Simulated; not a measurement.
**Run, Sb₃TePd₂**

Input file of the program:

```yaml
crystal:
  lattice:
    - [5.738645, 0.0, 0.0]
    - [-0.052413, -4.604547, 0.0]
    - [0.0, 0.0, 19.75273363]
  atoms:
    - { symbol: Sb, position: [0.078288, 0.503659, 0.57743573] }
    - { symbol: Sb, position: [0.324784, 0.576391, 0.4518064] }
    - { symbol: Sb, position: [0.862978, 0.502464, 0.45212732] }
    - { symbol: Te, position: [0.564133, 0.065031, 0.56966616] }
    - { symbol: Pd, position: [0.12207, 0.969729, 0.50373083] }
    - { symbol: Pd, position: [0.587336, 0.033634, 0.42256427] }
kpoints:
  mp_grid: { grid: [3, 4, 1], shift: [0.5, 0.5, 0.0] }
magnetization:
  spin_polarized: false
scf:
  occupations: { method: fermi_dirac }
  lower_state_search: "off"
  max_iter: 200
hamiltonian:
  pseudopotentials: { kind: paw }
  xc: pbe
basis:
  ecutwfc: 420
  fft_grid_basis: typed
efield:
  axis: 3
  dipole_correction: true
  amplitude: 0.298
output:
  forces: true
  stress: true
  eigenvalues: true
  populations: true
  elf: true
  write_potential: true
  volumetric_format: npy
  dos:
    e_range: [-12, 8]
    de: 0.05
    projected: { site_lists: { Pd: [Pd], Sb: [Sb], Te: [Te] } }
    method: { smearing: { sigma: 0.1, scheme: gaussian } }
  write_potential_components: true
checkpoint:
  read: saved_state
```

Run as

```sh
dft run input.yaml --threads 2 --pin off --max-ram 2560MiB --backend cpu --events-out ev --progress --plain --runs-dir out
```

The saved state is an earlier solution for the same cell, perhaps on another mesh. 

Output (shortened):

```
Pseudopotentials: kind: paw
Pseudopotential: Sb, paw, valence charge 15, recommended cutoff 420 eV (normal), Sb.paw
Pseudopotential: Te, paw, valence charge 16, recommended cutoff 420 eV (normal), Te.paw
Pseudopotential: Pd, paw, valence charge 18, recommended cutoff 420 eV (normal), Pd.paw
Functional definition: PBE
  exchange = pbe_x(kappa = kappa, mu = beta*pi^2/3)
  correlation = pbe_c(beta = beta)
Crystal: 6 atoms, lattice volume = 521.943 Å³
Basis set: ecut = 420 eV, 10235 PW (Γ), exchange–correlation on 80×64×270 points (8 copies of the dense FFT grid, shifted against one another)
Bands: 59, of which v1, the nominal top of the filled ones, is band 49 counted from 1 (48 counted from 0)
Symmetry: 1 space group operations
Space group: P1 (ITA 1), of the structure as read, at distance tolerance 8.1e-5 Å
k-points: 6 of 12 (time reversal used)
Initial density: read from a saved state, or passed on in memory by an earlier SCF of this step, an earlier step, the calling program or the single point that the run made first
Functional: x = pbe(κ = 0.804, μ = 0.2195), c = pbe(β = 0.0667)
Free energy (F): -40376.8330 eV
Harris-Foulkes:  -40376.8330 eV  (|F-HF|=1.37e-6)
Internal energy: -40376.6499 eV  (E = F + TS)
E sigma→0 (E₀):  -40376.7415 eV
Entropy (-TS):   -0.1831 eV (-30.516 meV/atom)
Fermi energy:    0.4797 eV
Dipole field:    D = 0.0771 V/Å  (p = 0.2223 e·Å, saw-weighted, corrected)
Work function:   not extracted (applied field tilts the vacuum); planar V_es + V_field profile in the machine report
Levels:          The Fermi level and band energies are counted from a zero that moves with the ramp; work functions are not
--- Forces (eV/Å), atoms counted from 1 ---
  atom   1  Sb    -0.0428     0.8066     2.0663
  atom   2  Sb     2.9728     1.8270    -2.5996
  atom   3  Sb    -2.0796     0.4541    -1.5843
  atom   4  Te    -0.1253     0.0522     0.0053
  atom   5  Pd    -0.9009    -3.0481     0.9601
  atom   6  Pd     0.1758    -0.0918     1.1522
--- Stress (GPa, compression-positive) ---
        2.7205       0.1034      -0.4410
        0.1034       1.9423      -0.2908
       -0.4410      -0.2908       1.6726
  P = ⅓ Tr σ = 2.1118 GPa (21.118 kbar)
--- Löwdin populations: 6 sites ---
  site symbol       q [e]
     0     Sb     15.0041
     1     Sb     15.1543
     2     Sb     15.1974
     3     Te     16.2481
     4     Pd     17.3574
     5     Pd     17.4403
  spilling = 0.0062 (of n_electrons = 97.0000)
```

Origin: a slab in vacuum, so it need not be a known compound. Caveats: the exchange-correlation potential is rough where the density is thin; odd electron count without spin polarisation, so a magnetic state may lie lower; the k mesh is coarse if the cell is a metal; atoms or cell far from equilibrium; stress is the mean over slab and vacuum.

It took 30 s on 2 threads of Arm Neoverse N1 (shared host), peak memory 0.82 GiB, starting from a saved density.
